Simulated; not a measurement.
The calculation used DFT PBE, scalar-relativistic, plane waves, PAW. Several structures of In₄TeS were relaxed, and the powder pattern of one of them was computed from 10° to 70° in 2θ (λ = 1.5406 Å; lines under 1 % are left out).

Cu Kα1 powder pattern (kinematic, no thermal factors).
2θ (°) (relative intensity): 13.36 (12), 14.30 (71), 19.62 (34), 23.25 (16), 26.91 (43), 27.40 (1), 28.82 (33), 30.60 (100), 31.89 (3), 35.85 (23), 37.35 (9), 38.78 (5), 39.84 (30), 40.85 (7), 43.50 (10), 43.84 (4), 46.04 (4), 46.64 (21), 47.53 (16), 49.89 (8), 50.77 (7), 51.89 (9), 52.20 (22), 55.47 (3), 56.55 (18), 57.59 (9), 57.88 (1), 59.71 (4), 60.94 (1), 61.47 (4), 62.95 (11), 63.70 (4), 64.43 (4), 64.96 (2), 66.39 (2), 66.65 (3), 66.66 (6), 68.33 (4), 68.79 (2)

Question: Which structure gives it?
A.

```cif
data_structure
_symmetry_space_group_name_H-M 'P4/mmm'
_symmetry_Int_Tables_number 123
_cell_length_a 4.6011
_cell_length_b 4.6011
_cell_length_c 8.7697
_cell_angle_alpha 90.000
_cell_angle_beta 90.000
_cell_angle_gamma 90.000
_cell_volume 185.66
loop_
_atom_site_label
_atom_site_type_symbol
_atom_site_symmetry_multiplicity
_atom_site_Wyckoff_symbol
_atom_site_fract_x
_atom_site_fract_y
_atom_site_fract_z
_atom_site_occupancy
In1 In 4 i 0.00000 0.50000 0.27062 1
Te1 Te 1 a 0.00000 0.00000 0.00000 1
S1 S 1 b 0.00000 0.00000 0.50000 1
```

B.

```cif
data_structure
_symmetry_space_group_name_H-M 'Cmmm'
_symmetry_Int_Tables_number 65
_cell_length_a 10.0068
_cell_length_b 11.7931
_cell_length_c 4.1672
_cell_angle_alpha 90.000
_cell_angle_beta 90.000
_cell_angle_gamma 90.000
_cell_volume 491.78
loop_
_atom_site_label
_atom_site_type_symbol
_atom_site_symmetry_multiplicity
_atom_site_Wyckoff_symbol
_atom_site_fract_x
_atom_site_fract_y
_atom_site_fract_z
_atom_site_occupancy
In1 In 4 j 0.50000 0.67492 0.50000 1
In2 In 4 g 0.27892 0.00000 0.00000 1
Te1 Te 2 c 0.50000 0.00000 0.50000 1
S1 S 2 a 0.00000 0.00000 0.00000 1
```

C.

```cif
data_structure
_symmetry_space_group_name_H-M 'P-6m2'
_symmetry_Int_Tables_number 187
_cell_length_a 7.6456
_cell_length_b 7.6456
_cell_length_c 6.1897
_cell_angle_alpha 90.000
_cell_angle_beta 90.000
_cell_angle_gamma 120.000
_cell_volume 313.34
loop_
_atom_site_label
_atom_site_type_symbol
_atom_site_symmetry_multiplicity
_atom_site_Wyckoff_symbol
_atom_site_fract_x
_atom_site_fract_y
_atom_site_fract_z
_atom_site_occupancy
In1 In 3 k 0.52907 0.47093 0.50000 1
In2 In 1 c 0.33333 0.66667 0.00000 1
Te1 Te 1 b 0.00000 0.00000 0.50000 1
S1 S 1 d 0.33333 0.66667 0.50000 1
```

Answer: C. Its strongest line, at 2θ = 30.60°, has d = λ/(2 sin θ) = 2.919 Å and is the (2 0 1) reflection of the conventional P-6m2 cell with a = 7.646 Å, c = 6.190 Å. The others have their strongest lines at 34.3° (A); 27.8° (B).

The cells needn't be stable.
